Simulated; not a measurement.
**Si3GeO8 (P-4) at 2 levels of theory**

One geometry, relaxed with PBE; plane waves with PAW potentials, scalar-relativistic. No spin polarisation. Gaps are the least over mesh and band path; pressure is positive in compression.

```cif
data_structure
_symmetry_space_group_name_H-M 'P-4'
_symmetry_Int_Tables_number 81
_cell_length_a 5.0157
_cell_length_b 5.0157
_cell_length_c 7.4737
_cell_angle_alpha 90.000
_cell_angle_beta 90.000
_cell_angle_gamma 90.000
_cell_volume 188.02
loop_
_atom_site_label
_atom_site_type_symbol
_atom_site_symmetry_multiplicity
_atom_site_Wyckoff_symbol
_atom_site_fract_x
_atom_site_fract_y
_atom_site_fract_z
_atom_site_occupancy
Si1 Si 1 b 0.00000 0.00000 0.50000 1
Si2 Si 2 g 0.50000 0.00000 0.74230 1
Ge1 Ge 1 c 0.50000 0.50000 0.00000 1
O1 O 4 h 0.74913 0.89618 0.62046 1
O2 O 4 h 0.24106 0.38038 0.13490 1
```

```
level  cutoff (eV)  k mesh  gap (eV)  pressure (GPa)
  PBE          420   6×6×4      5.03             0.0
```

**Question.** What comes out on the same cell with LDA?

**Answer.**
```tsv
level	cutoff (eV)	k mesh	gap (eV)	pressure (GPa)
LDA	420	6×6×4	4.86	-6.0
```

The structure comes from a generated guess; another structure or a mixture of phases may lie lower.

Wall times with 12 atoms in the input, where recorded: PBE cell relaxation, 44 s; LDA single point, 82 s; PBE single point, 83 s. They ran on one thread of AMD EPYC 9R45 (Zen 5). This isn't a like-for-like benchmark. The hosts were shared, and the program was a development build.
